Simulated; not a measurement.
An input:

```yaml
crystal:
  lattice:
    - [14.0, 0.0, 0.0]
    - [0.0, 14.4, 0.0]
    - [0.0, 0.0, 14.8]
  atoms:
    - { symbol: Hf, position: [0.5, 0.5, 0.5], spin: 2.0 }
  symmetry: { detect: false, time_reversal: true }
hamiltonian:
  xc: rpbe
  pseudopotentials:
    kind: paw
    paw:
      Hf: "pseudopotentials/Hf.paw"
basis:
  ecutwfc: 420
  fft_grid_basis: typed
kpoints:
  mp_grid: { grid: [1, 1, 1], shift: [0, 0, 0] }
magnetization:
  spin_polarized: true
scf:
  occupations: { method: fermi_dirac, width: 0.01 }
```

and its output:

```
Engine: dft, aarch64-unknown-linux-gnu
Pseudopotentials: kind: paw
Pseudopotential: Hf, paw, valence charge 26, recommended cutoff 420 eV (normal) 
Functional definition: RPBE
  parameter kappa = 0.804
  parameter beta = 0.06672455060314922
  exchange = rpbe_x(kappa = kappa, mu = beta*pi^2/3)
  correlation = pbe_c(beta = beta)
Crystal: 1 atoms, lattice volume = 2983.680 Å³
Basis set: ecut = 420 eV, 58327 PW (Γ)
Bands: 18, of which v1, the nominal top of the filled ones, is band 13 counted from 1 (12 counted from 0)
Symmetry: 1 space group operations
k-points: 1
Non-local potential: Hf, projectors of the file, l = 0: 3, l = 1: 2, l = 2: 2, l = 3: 3
PAW form: soft (Blöchl's): semilocal exchange-correlation on the pseudo side does not see the compensation charge
PAW frozen core: Hf, regenerated for the run's functional, and the local potential with it (the file was generated under x = pbe(κ = 0.804, μ = 0.2195149727645171), c = pbe(β = 0.06672455060314922))
PAW one-centre angular grid: Hf, 590 points (default); XC on 64 Gauss nodes
Initial density: superposition of atomic densities (neutral atoms: chi_scale 0, normalization atom)
Starting moments: Σ|m| = 2 μB on 1 of 1 site
Initial wavefunctions: pseudopotential atomic-orbital guess
Functional: x = rpbe, c = pbe(β = 0.06672455060314922)
iter 1 solved again at ethr=1.05e-3 eV; its pass at ethr=3.10e-3 eV (dr2=2.74e-1 eV) is discarded
SCF iter   1: F=—  HF=-15727.463355 eV  |F-HF|=—  |Δ(HF+E_count)|=         —  Δρ=3.05e-4 (↑2.97e-4 ↓3.05e-4)  dr2=1.19e-3  dr2_m=2.28e-3  M=2.000 μB ∫|m|=2.000 μB  β_m=0.65  ethr=1.05e-3  ⟨swp⟩=1.0  Hψ=224  notcnv=0
Mixer restart at iter 1: flushing history
spin=Collinear: Resta preconditioning applied to the charge; magnetization (m = ρ↑ − ρ↓) channel mixes plain (no charge-response kernel on spin).
SCF iter   2: F=—  HF=-15727.520631 eV  |F-HF|=—  |Δ(HF+E_count)|=         —  Δρ=3.43e-3 (↑3.43e-3 ↓1.02e-4)  dr2=1.35e-1  dr2_m=8.07e-2  M=2.000 μB ∫|m|=2.004 μB  β_m=0.30  ethr=4.58e-6  ⟨swp⟩=3.5  Hψ=80  notcnv=0
Mixer restart at iter 2: flushing history
SCF iter   3: F=—  HF=-15727.984253 eV  |F-HF|=—  |Δ(HF+E_count)|=         —  Δρ=4.36e-3 (↑4.36e-3 ↓8.84e-5)  dr2=2.19e-1  dr2_m=1.31e-1  M=2.000 μB ∫|m|=2.007 μB  β_m=1.00  ethr=4.58e-6  ⟨swp⟩=3.0  Hψ=84  notcnv=0
SCF iter   4: F=—  HF=-15727.884788 eV  |F-HF|=—  |Δ(HF+E_count)|=   9.95e-2  Δρ=3.51e-4 (↑3.51e-4 ↓1.38e-4)  dr2=1.79e-3  dr2_m=1.39e-3  M=2.000 μB ∫|m|=2.014 μB  β_m=0.30  ethr=1.92e-4  ⟨swp⟩=3.5  Hψ=83  notcnv=0
SCF iter   5: F=—  HF=-15727.887675 eV  |F-HF|=—  |Δ(HF+E_count)|=   2.89e-3  Δρ=2.64e-4 (↑2.64e-4 ↓1.00e-4)  dr2=1.03e-3  dr2_m=7.74e-4  M=2.000 μB ∫|m|=2.015 μB  β_m=0.65  ethr=6.90e-6  ⟨swp⟩=3.0  Hψ=60  notcnv=0  defer=1
SCF iter   6: F=—  HF=-15727.891282 eV  |F-HF|=—  |Δ(HF+E_count)|=   3.61e-3  Δρ=3.31e-5 (↑3.31e-5 ↓2.41e-5)  dr2=6.82e-5  dr2_m=3.79e-6  M=2.000 μB ∫|m|=2.016 μB  β_m=0.53  ethr=3.95e-6  ⟨swp⟩=9.0  Hψ=122  notcnv=0  defer=2
SCF iter   7: F=—  HF=-15727.891201 eV  |F-HF|=—  |Δ(HF+E_count)|=   8.15e-5  Δρ=1.07e-5 (↑1.07e-5 ↓9.07e-6)  dr2=9.51e-6  dr2_m=1.26e-6  M=2.000 μB ∫|m|=2.016 μB  β_m=0.72  ethr=2.62e-7  ⟨swp⟩=4.0  Hψ=78  notcnv=0  defer=2
SCF iter   8: F=—  HF=-15727.891206 eV  |F-HF|=—  |Δ(HF+E_count)|=   5.82e-6  Δρ=1.59e-5 (↑1.59e-5 ↓1.83e-6)  dr2=4.89e-6  dr2_m=1.96e-6  M=2.000 μB ∫|m|=2.016 μB  β_m=0.63  ethr=3.66e-8  ⟨swp⟩=3.0  Hψ=81  notcnv=0  defer=1
SCF iter   9: F=—  HF=-15727.891213 eV  |F-HF|=—  |Δ(HF+E_count)|=   6.22e-6  Δρ=1.38e-5 (↑1.38e-5 ↓1.26e-6)  dr2=4.21e-6  dr2_m=1.41e-6  M=2.000 μB ∫|m|=2.016 μB  β_m=0.82  ethr=1.88e-8  ⟨swp⟩=2.5  Hψ=60  notcnv=0  defer=1
SCF iter  10: F=—  HF=-15727.891225 eV  |F-HF|=—  |Δ(HF+E_count)|=   1.24e-5  Δρ=5.93e-6 (↑5.93e-6 ↓2.85e-6)  dr2=4.26e-7  dr2_m=4.56e-7  M=2.000 μB ∫|m|=2.016 μB  β_m=0.91  ethr=1.62e-8  ⟨swp⟩=2.0  Hψ=62  notcnv=0  defer=1
SCF iter  11: F=—  HF=-15727.891234 eV  |F-HF|=—  |Δ(HF+E_count)|=   8.54e-6  Δρ=3.46e-6 (↑3.46e-6 ↓2.15e-6)  dr2=1.07e-7  dr2_m=1.90e-7  M=2.000 μB ∫|m|=2.016 μB  β_m=0.87  ethr=1.64e-9  ⟨swp⟩=3.0  Hψ=65  notcnv=0  defer=1
SCF iter  12: F=—  HF=-15727.891240 eV  |F-HF|=—  |Δ(HF+E_count)|=   6.87e-6  Δρ=1.08e-6 (↑1.08e-6 ↓9.34e-7)  dr2=6.77e-8  dr2_m=2.10e-8  M=2.000 μB ∫|m|=2.016 μB  β_m=0.86  ethr=4.13e-10  ⟨swp⟩=3.0  Hψ=88  notcnv=0  defer=1
SCF iter  13: F=—  HF=-15727.891241 eV  |F-HF|=—  |Δ(HF+E_count)|=   7.33e-7  Δρ=5.30e-7 (↑5.30e-7 ↓4.28e-7)  dr2=3.85e-8  dr2_m=2.44e-9  M=2.000 μB ∫|m|=2.016 μB  β_m=0.72  ethr=2.60e-10  ⟨swp⟩=3.0  Hψ=84  notcnv=0  defer=1
SCF iter  14: F=-15727.891241 eV  HF=-15727.891241 eV  |F-HF|=2.28e-9  |Δ(HF+E_count)|=   1.81e-8  Δρ=2.20e-7 (↑2.20e-7 ↓1.34e-7)  dr2=9.80e-10  dr2_m=6.29e-10  M=2.000 μB ∫|m|=2.016 μB  ethr=1.48e-10  ⟨swp⟩=1.0  Hψ=104  notcnv=0
SCF 1 converged in 14 iterations: F = -15727.891241 eV  dr2 = 9.80e-10
iteration 14: the least curvature of the free energy that was read at this close is 0.003 (0.119 in the run's own bands): near zero (its residual is 0.008), and the free energy falls along no way that was tried (none was if the reading's last walks met no value under 0.05)
SCF converged after 14 iterations
Magnetization: 2.0000 μB (14.0000 up, 12.0000 down)
Absolute magnetization: 2.0305 μB (∫|ρ↑−ρ↓|, with the PAW one-centre terms)
Spin contamination: 0.0051 ħ² per cell (⟨S²⟩ above its minimum at these occupations)
Per-site moments (μB) at R_I (Å): [(1.9999991914998236, 5.775)]
Free energy (F): -15727.891241 eV
Harris-Foulkes:  -15727.891241 eV  (|F-HF|=2.28e-9)
Internal energy: -15727.891241 eV  (E = F + TS)
E sigma→0 (E₀):  -15727.891241 eV
Fermi energy:    -2.807121 eV
--- Per-component energies (eV) ---
  E_band       = -589.762943
  E_kinetic    = 422.582341
  E_local      = -12489.589659  (includes V_loc(G=0)·N_el)
  E_nonlocal   = -1246.273267
  E_hartree    = 5780.890286
  E_xc         = -297.018737
  E_vxc        = -260.353703  (∫ρ·V_xc dr)
  E_paw        = -6939.818950  (= ΣΔE_a)
  E_vpaw       = 1422.088084  (= ΣTr[D̂ρ^β])
  E_aug_tail   = -0.000001  (compensation charges beyond the density's cutoff)
  E_ewald      = -958.477278
  E_core_change = -0.185977  (= ΣΔE_core)
  E_smearing   = -0.000000  (= −TS)
  E_closure    = -0.000000  (closes the sum)
  Σ components = -15727.891241   (vs F -15727.891241, Δ=0.00e0)
--- Band table (eV) ---
  k-point 0 ↑: bands = ["-66.7874", "-35.5057", "-35.5057", "-35.5057", "-16.5423", "-16.5344", "-16.5344", "-16.5343", "-16.5155", "-16.5155", "-16.5155", "-5.0551", "-3.1799", "-3.1799", "-2.4304", "-2.4303", "-2.4302", "-1.3009"]
  k-point 0 ↓: bands = ["-66.2405", "-34.7060", "-34.7059", "-34.7058", "-16.5447", "-16.4166", "-16.4166", "-16.4165", "-16.3122", "-16.3122", "-16.3121", "-4.2627", "-1.9175", "-1.9174", "-1.9173", "-1.4037", "-1.4036", "-0.9052"]
```

Command:

```sh
dft run input.yaml --threads 4 --pin off --max-ram 8192MiB --backend cpu --events-out ev --progress --plain --runs-dir out
```

On 4 threads of Arm Neoverse V1 (shared host) this took about 34 s of wall time and 130 s of CPU time, with 1.6 GiB at the peak.
